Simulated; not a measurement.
MgZrH₄ under compression: one row to predict

The cell was found from a structure generator's guess, not taken from experiment.

All numbers below come from DFT PBE, scalar-relativistic, plane waves, PAW. Plane waves to 420 eV, a 10×10×6 mesh through Γ for the 6-atom cell and 0.10 eV Gaussian smearing; no spin polarisation.

```
Mg Zr H
1.0
     3.30579    0.00000    0.00000
     0.00000    3.30579    0.00000
     0.00000    0.00000    4.90769
Mg Zr H
1 1 4
Direct
  0.00000 0.00000 0.00000
  0.50000 0.50000 0.50000
  0.50000 0.00000 0.24775
  0.50000 0.00000 0.75225
  0.00000 0.50000 0.24775
  0.00000 0.50000 0.75225
```

The cell was set to several volumes, with shape and atoms relaxed at each where symmetry leaves them free. Pressure is positive in compression, and energies count from the lowest row. No row has a gap on its mesh.

| row | V (Å³/atom) | P (GPa) | ΔE (meV/atom) |
| --- | --- | --- | --- |
| 1 | 7.866 | 14.72 | 44.4 |
| 2 | 8.134 | ? | ? |
| 3 | 8.402 | 6.30 | 10.0 |
| 4 | 8.671 | 2.93 | 2.4 |
| 5 | 8.939 | 0.01 | 0.0 |
| 6 | 9.207 | -2.51 | 2.2 |
| 7 | 9.475 | -4.70 | 8.3 |
| 8 | 9.833 | -7.18 | 21.6 |

**Question.** Find B = −V·ΔP/ΔV from rows 4 and 6 and from rows 1 and 3, and from the two its slope B′ and its value B0 at zero pressure.

**Answer.** Rows 4 and 6 give −(8.671 + 9.207)/2 × (-2.51 − (2.93))/(9.207 − 8.671) = 90.7 GPa at a mean pressure of 0.21 GPa. Rows 1 and 3 give −(7.866 + 8.402)/2 × (6.30 − (14.72))/(8.402 − 7.866) = 127.8 GPa at a mean pressure of 10.51 GPa. So B′ = (127.8 − 90.7)/(10.51 − (0.21)) = 3.60 and B0 = 90.7 − 3.60 × (0.21) = 89.9 GPa. A third-order Birch–Murnaghan fit to all the energies gives B0 = 90.3 GPa and B′ = 3.8.

**Question.** Estimate the pressure and energy of row 2.

**Answer.** From row 5, V0 = 8.939 × (1 + (0.01)/89.9) = 8.940 Å³/atom. Murnaghan's form P = (B0/B′)·[(V0/V)^B′ − 1] gives (89.9/3.60) × [(8.940/8.134)^3.60 − 1] = 10.12 GPa; the computed pressure is 10.21 GPa, so the estimate is off by -0.09 GPa. The work of compression from row 3, with the mean of the two pressures, gives ΔE = 10.0 + (10.12 + 6.30)/2 × (8.402 − 8.134)/160.2 × 1000 = 23.7 meV/atom (1 eV/Å³ = 160.2 GPa); the computed value is 23.6 meV/atom.

All volumes keep the k mesh of the relaxed cell. A later test with randomly moved atoms came back to the same energy, though modes that don't fit the test's cell weren't probed.

Wall times with 6 atoms in the input, where recorded: PBE fixed-volume relaxation (7 runs), 8.2 to 11 s each; PBE cell relaxation (2 runs), 16 to 17 s each. They ran on one thread of Intel Xeon 6975P-C (Granite Rapids). Launch command: `dft run input.yaml --threads 1 --pin off --max-ram 2560MiB --backend cpu --events-out ev --progress --plain --runs-dir out`. The times give a sense of scale, and aren't a controlled comparison. The hosts were shared, so the times are rough. The program was a development build.
